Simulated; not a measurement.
A sheet of SnCl2 under strain

A free-standing layer, 3 atoms in a cell of 4.229 × 4.229 Å at 120° (1T type), 3.04 Å between its outer nuclei, built from a prototype, its stability not tested in these runs. The program: PBE+D3(BJ), PAW, 420 eV, 9×9×1 mesh. It is strained by x per cent equally along both axes, atoms relaxed; y is the tensile stress along x per length. The small cell can't ripple, as a free sheet would under compression.

| x (%) | y (N/m) |
| --- | --- |
| -4.0 | -0.96 |
| -2.0 | -0.45 |
| 0.0 | 0.01 |
| 2.0 | 0.43 |
| 4.0 | 0.78 |
| 7.0 | ? |

Question: Fit y = c1 x + c2 x² to the other rows, give the stiffness, and predict the missing row.

Answer: Least squares on the rows shown. y = 0.2180 x − 0.005441 x². The stiffness C11 + C12 is 100 c1 = 22 N/m, and the parabola would peak at x = 20 %, far outside the rows, so that is no strength. At x = 7.0 the fit asked for gives 1.26 N/m. The run gave 1.13 N/m, so the fit is 0.13 N/m too high, 6.2 % of the span of the series, against an rms of 0.009 N/m on the fitted rows. The row lies outside the fitted range. With a term in x³ added, a fit to the same known rows predicts 1.21 N/m, which recovers part of the miss; the known rows don't hold the rest.

Wall time of the runs with 3 atoms in the input, where recorded: PBE+D3(BJ) cell relaxation, 22 s; PBE+D3(BJ) relaxation (5 runs), 35 to 53 s each. They ran on one thread (processor not recorded). This isn't a like-for-like benchmark. The program was a development build.
